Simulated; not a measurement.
Two free-standing sheets computed with an electronic-structure code: NiO2 (1T monolayer, relaxed with r2SCAN, a = 2.774 Å); WSi2N4 (MoSi2N4-type monolayer, relaxed with r2SCAN, a = 2.896 Å). Levels count from the vacuum; they are Kohn-Sham or hybrid levels of free sheets, without interface dipoles, strain from stacking or quasiparticle shifts. No spin polarisation and no zero-point or thermal terms; whether a cell exists isn't addressed.

| level | NiO2 valence top (eV) | NiO2 conduction bottom (eV) | WSi2N4 valence top (eV) | WSi2N4 conduction bottom (eV) |
| --- | --- | --- | --- | --- |
| r2SCAN | -8.75 | -6.92 | -5.17 | -2.95 |
| HSE06 | -9.90 | -6.65 | -5.53 | -2.83 |
| PBE0 | -10.30 | -6.30 | -5.88 | -2.50 |

**Question.** Work out the band offsets of the pair with HSE06.

**Answer.** Valence offset: -5.53 − (-9.90) = 4.37 eV, with WSi2N4 on top. Conduction offset: |-6.65 − (-2.83)| = 3.82 eV, with NiO2 lower.

**Question.** Which type of alignment is that, and where do carriers collect?

**Answer.** Type III: the conduction bottom of NiO2 lies 1.12 eV below the valence top of WSi2N4, so charge would flow and shift the levels. All levels in the table give this type.

**Question.** What is the lattice mismatch?

**Answer.** (2.896 − 2.774)/2.774 = +4.4 %, so a stack forms a moiré pattern or strains both layers.

**Question.** Do the edges of WSi2N4 straddle the water redox levels at pH 0, −4.44 and −5.67 eV?

**Answer.** The conduction bottom, -2.83 eV, lies 1.61 eV above H⁺/H₂, and the valence top, -5.53 eV, 0.14 eV above O₂/H₂O: too close to call, since an edge lies within 0.15 eV of a redox level.

Where an edge lies off the special points, it is a point of the mesh or the k point where a search put PBE's edge or least direct gap, reused for the other functionals, whose own edges may lie a little apart.

The meshes of the hybrids are coarse, so their gaps aren't converged to the digits shown.

For some runs the program warns that the potential is rough where the density is thin, which bears on empty states near the vacuum.

Time and hardware: 12 timed runs behind this (inputs of 3 to 7 atoms) took 3.6 to 58 s of wall time each (median 23 s), on 2 to 4 threads of AMD EPYC 7R13 (Zen 3) or Arm Neoverse V2, plus one NVIDIA H100 GPU for 4 of the runs. For example: PBE band structure (2 runs), 3.6 to 7.3 s each on 2 to 4 threads; HSE06 single point (2 runs), 46 to 58 s each on 2 to 4 threads, plus one NVIDIA H100 GPU for one of the runs. The times give a sense of scale, and aren't a controlled comparison. The hosts were shared, so the times are rough. The program was a development build.
